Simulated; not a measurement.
## Zn started on a Hf site in monoclinic HfO2, 96 atoms, charge 0

Level of theory: DFT, PBEsol, PAW, plane waves.

Command:

```sh
dft run in.yaml --threads 8 --pin off --max-ram 118750MiB --runs-dir r --events-out ev --progress --plain --backend cuda --devices 0,
```

The input less its lattice and atoms (starting moments on atoms near the defect: 2 μB in all):

```yaml
crystal:
  symmetry: { detect: false }
kpoints:
  mp_grid: { grid: [1, 1, 1], shift: [0.25, 0.25, 0.25] }
hamiltonian:
  xc: pbesol
magnetization:
  spin_polarized: true
scf:
  occupations: { method: fermi_dirac, width: 0.01 }
relax:
  f_tol: 0.03
  max_steps: 80
  escape_saddle: false
  adjacent_minimum: "off"
output:
  forces: true
  eigenvalues: true
  populations: true
```

Start:

```
Hf Zn O
1.0
    10.19203    0.00000   -0.02812
     0.00000   10.35305    0.00000
    -1.73065    0.00000   10.39827
Hf Zn O
31 1 64
Direct
  0.14019 0.01865 0.10703
  0.13866 0.02055 0.60518
  0.14183 0.52329 0.10460
  0.13826 0.52282 0.60300
  0.63717 0.02154 0.10413
  0.63861 0.02363 0.60368
  0.63776 0.51971 0.10212
  0.35904 0.27099 0.14787
  0.36231 0.26952 0.65087
  0.36294 0.77219 0.14555
  0.35826 0.76796 0.64724
  0.86099 0.26990 0.14815
  0.86086 0.27157 0.64565
  0.86070 0.77198 0.14353
  0.86111 0.77220 0.64500
  0.36156 0.47892 0.39816
  0.36131 0.47965 0.89723
  0.36063 0.97874 0.39542
  0.36191 0.97889 0.89697
  0.86414 0.47930 0.39531
  0.86066 0.48218 0.89605
  0.86213 0.98087 0.39901
  0.86268 0.97997 0.89264
  0.13675 0.23059 0.35153
  0.13540 0.22957 0.85398
  0.13935 0.72812 0.35405
  0.13561 0.72732 0.85732
  0.64180 0.22741 0.35479
  0.63522 0.23389 0.85522
  0.64062 0.73017 0.35150
  0.63814 0.73358 0.85336
  0.63719 0.52183 0.60472
  0.03415 0.16948 0.16809
  0.03430 0.16778 0.67230
  0.03878 0.66855 0.17021
  0.03808 0.66730 0.66934
  0.53644 0.16855 0.17197
  0.53764 0.17130 0.67226
  0.53481 0.67088 0.16737
  0.53531 0.67152 0.67051
  0.46747 0.41743 0.08032
  0.46619 0.42036 0.58284
  0.46463 0.91848 0.08068
  0.46440 0.91865 0.58139
  0.96173 0.42198 0.07934
  0.96590 0.41730 0.58219
  0.96263 0.91998 0.07974
  0.96625 0.92029 0.58152
  0.46243 0.33439 0.32935
  0.46236 0.33353 0.82682
  0.46556 0.82900 0.33207
  0.46742 0.83202 0.83229
  0.96203 0.33374 0.32867
  0.96168 0.33000 0.83434
  0.96336 0.83381 0.33072
  0.96399 0.83235 0.83341
  0.03533 0.08216 0.41574
  0.03546 0.07900 0.91939
  0.03610 0.58137 0.42133
  0.03684 0.58145 0.91728
  0.53777 0.08239 0.41843
  0.53652 0.08229 0.92177
  0.53606 0.58164 0.42077
  0.53543 0.57807 0.91748
  0.22405 0.37826 0.23935
  0.22712 0.38165 0.73841
  0.22426 0.87573 0.24157
  0.22698 0.87926 0.73929
  0.72155 0.37878 0.24170
  0.72050 0.37751 0.73898
  0.72300 0.87380 0.23895
  0.72064 0.87935 0.73564
  0.27819 0.12581 0.01092
  0.27600 0.13131 0.50865
  0.27804 0.62704 0.01146
  0.27997 0.62967 0.50804
  0.77993 0.12825 0.01006
  0.77905 0.12729 0.51169
  0.77834 0.63122 0.01208
  0.77836 0.62523 0.51380
  0.27538 0.12402 0.26497
  0.27366 0.12140 0.76128
  0.27838 0.62299 0.26355
  0.27914 0.62169 0.76286
  0.77989 0.12312 0.25953
  0.77656 0.12060 0.75753
  0.77981 0.62046 0.26042
  0.77676 0.61721 0.75984
  0.22418 0.37337 0.48839
  0.22559 0.37036 0.98709
  0.22772 0.87283 0.49124
  0.22493 0.86985 0.99056
  0.72483 0.37002 0.48807
  0.72117 0.37160 0.99205
  0.72112 0.87281 0.48842
  0.72292 0.87069 0.99134
```

Steps:

```csv
step,energy less the first (eV),largest force component (eV/Å)
start,0.000,1.801
1,-0.888,0.684
2,-1.115,0.521
3,-1.221,0.248
4,-1.233,0.163
5,-1.245,0.037
6,-1.246,0.029
```

End:

```xyz
96
Lattice="10.1920 0.0000 -0.0281 0.0000 10.3531 0.0000 -1.7307 0.0000 10.3983" Properties=species:S:1:pos:R:3 pbc="T T T"
Hf    1.2376    0.2251    1.0792
Hf    0.3601    0.2115    6.2863
Hf    1.2360    5.4023    1.0783
Hf    0.3732    5.4054    6.2803
Hf    6.3438    0.2265    1.0592
Hf    5.4762    0.2304    6.2761
Hf    6.3341    5.3927    1.0816
Hf    3.4323    2.8039    1.5050
Hf    2.5657    2.8128    6.7092
Hf    3.4242    7.9923    1.5180
Hf    2.6066    7.9595    6.7101
Hf    8.5312    2.8253    1.4946
Hf    7.6337    2.8464    6.6856
Hf    8.5205    7.9891    1.4978
Hf    7.6223    7.9375    6.7017
Hf    2.9882    4.9452    4.1035
Hf    2.1295    4.9612    9.3081
Hf    2.9942   10.1352    4.1132
Hf    2.1490   10.1334    9.2999
Hf    8.0530    4.9614    4.1254
Hf    7.2189    4.9900    9.2720
Hf    8.0900   10.1292    4.1071
Hf    7.2261   10.1389    9.2880
Hf    0.7920    2.3695    3.6836
Hf   -0.0698    2.3750    8.8699
Hf    0.7977    7.5451    3.6879
Hf   -0.0550    7.5576    8.8753
Hf    5.9076    2.3616    3.6730
Hf    5.0500    2.4067    8.8572
Hf    5.9146    7.5434    3.7034
Hf    5.0544    7.5207    8.8473
Zn    5.3723    5.3091    6.1944
O     0.0583    1.7344    1.7823
O    -0.8128    1.7341    6.9816
O     0.0559    6.9131    1.7825
O    -0.7980    6.9151    6.9841
O     5.1568    1.7266    1.7558
O     4.2956    1.7477    6.9626
O     5.1377    6.8914    1.7990
O     4.3287    6.9097    6.9663
O     4.6056    4.3184    0.8084
O     3.6878    4.3241    5.9787
O     4.6234    9.4833    0.8023
O     3.7493    9.5028    6.0117
O     9.7070    4.3276    0.7897
O     8.8600    4.3177    5.9946
O     9.7059    9.5003    0.7945
O     8.8388    9.4788    5.9949
O     4.1735    3.4343    3.4006
O     3.3042    3.4502    8.6087
O     4.1749    8.6298    3.4147
O     3.3230    8.6250    8.6012
O     9.2678    3.4546    3.3924
O     8.4131    3.4695    8.5866
O     9.2693    8.6247    3.3933
O     8.4358    8.6600    8.5878
O    -0.3751    0.8518    4.3831
O    -1.2440    0.8710    9.5849
O    -0.3888    6.0432    4.3885
O    -1.2136    6.0382    9.5850
O     4.7200    0.8590    4.3727
O     3.8708    0.8631    9.5553
O     4.7096    6.0268    4.2854
O     3.8466    6.0464    9.5864
O     1.8645    3.9194    2.4874
O     1.0007    3.9291    7.6916
O     1.8636    9.1041    2.4899
O     1.0192    9.1008    7.6900
O     6.9585    3.9244    2.4725
O     6.1154    3.9621    7.6831
O     6.9575    9.1017    2.4827
O     6.1010    9.1273    7.6807
O     2.8011    1.3345    0.0956
O     1.9298    1.3359    5.3000
O     2.8106    6.5205    0.1037
O     1.9297    6.5099    5.2894
O     7.9002    1.3505    0.0831
O     7.0358    1.3097    5.2928
O     7.8806    6.5035    0.1206
O     7.0221    6.4972    5.2809
O     2.3643    1.2540    2.6989
O     1.5017    1.2555    7.8992
O     2.3569    6.4361    2.6970
O     1.5112    6.4333    7.8986
O     7.4679    1.2536    2.6855
O     6.6005    1.2746    7.8874
O     7.4585    6.4384    2.6957
O     6.7048    6.5428    8.0069
O     1.4142    3.8391    5.0871
O     0.5706    3.8444   10.2895
O     1.4432    9.0160    5.0902
O     0.5776    9.0270   10.2939
O     6.5688    3.7787    5.0534
O     5.6619    3.8576   10.2819
O     6.5244    9.0175    5.0905
O     5.6770    9.0181   10.2758
```

Self-consistency was reached.

Time: 24 s of wall time on one NVIDIA GB300 with 8 processor threads, on a host shared with other runs; peak host memory 2.5 GiB.

(1) How much energy did the relaxation gain, and which atom moved most?

The moment started at 2 μB and ended at 2.0 μB; no other spin state is shown. The one k point has no symmetry partners, which can distort the end along one axis.

Results:

(1) 1.25 eV in 6 steps, from a start with small random displacements; atom 88 (O) moved 0.22 Å, the median atom 0.04 Å (drift of the whole cell removed).
